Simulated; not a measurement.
A relaxed cell of Hf2Fe is given with its symmetry left out. The cell was found from a structure generator's guess, not taken from experiment.

All numbers below come from DFT PBE, scalar-relativistic, plane waves, PAW. Cutoff 420 eV, Γ-centred mesh, Gaussian smearing, no spin polarisation.

```xyz
6
Lattice="3.1011 0.0000 0.0000 0.0000 4.1339 0.0000 0.0000 0.0000 9.2127" Properties=species:S:1:pos:R:3 pbc="T T T"
Hf    0.0000    0.0000    0.0000
Hf    1.5505    0.0000    4.6064
Hf    1.5505    2.0669    2.0303
Hf    1.5505    2.0669    7.1825
Fe    0.0000    0.0000    6.7162
Fe    0.0000    0.0000    2.4965
```

Energies over the elements count from the elements' standard structures at the same level, with no fitted energy shifts.

Task: Find its symmetry and describe it.

Result: Pmmm (No. 47). Conventional cell: a = 3.101 Å, b = 4.134 Å, c = 9.213 Å. Hf on a site of symmetry mmm has 2 Fe at 2.50 Å and 10 Hf at 3.10–3.29 Å; Hf on a second site of symmetry mmm has 4 Fe at 2.62 Å, 2 Hf at 3.10 Å and 4 Hf at 3.30 Å; Hf on a site of symmetry mm2 has 4 Fe at 2.63 Å and 8 Hf at 3.10–3.30 Å; around Fe lie 7 Hf at 2.50–2.63 Å and 2 Fe at 3.10 Å.

Task: What is its formation energy per atom?

Result: +0.10 eV/atom. It can't be a ground state, since the elements alone are lower.

Task: Is it a metal?

Result: Yes, bands cross the Fermi level on the 12×10×4 mesh.

The last run used a 12×10×4 mesh (in the run's order of axes) for its 6-atom cell and Gaussian smearing of 0.10 eV. These runs have no spin–orbit coupling, which can matter for Hf. Trial moments died out on the coarse mesh, so the last step has no spin; another magnetic start might hold. This cell was reached by moving the atoms of another relaxed cell at random and relaxing again, last within the group found; it had no such test of its own.

Wall times with 6 atoms in the input, where recorded: PBE single point (2 runs), 4.2 to 23 s each; PBE cell relaxation, 2.6 min. They ran on one thread of AMD EPYC 9R45 (Zen 5). Launch command: `dft run input.yaml --threads 1 --pin off --max-ram 2560MiB --backend cpu --events-out ev --progress --plain --runs-dir out`. The times give a sense of scale, and aren't a controlled comparison. The hosts were shared, so the times are rough. The program was a development build.
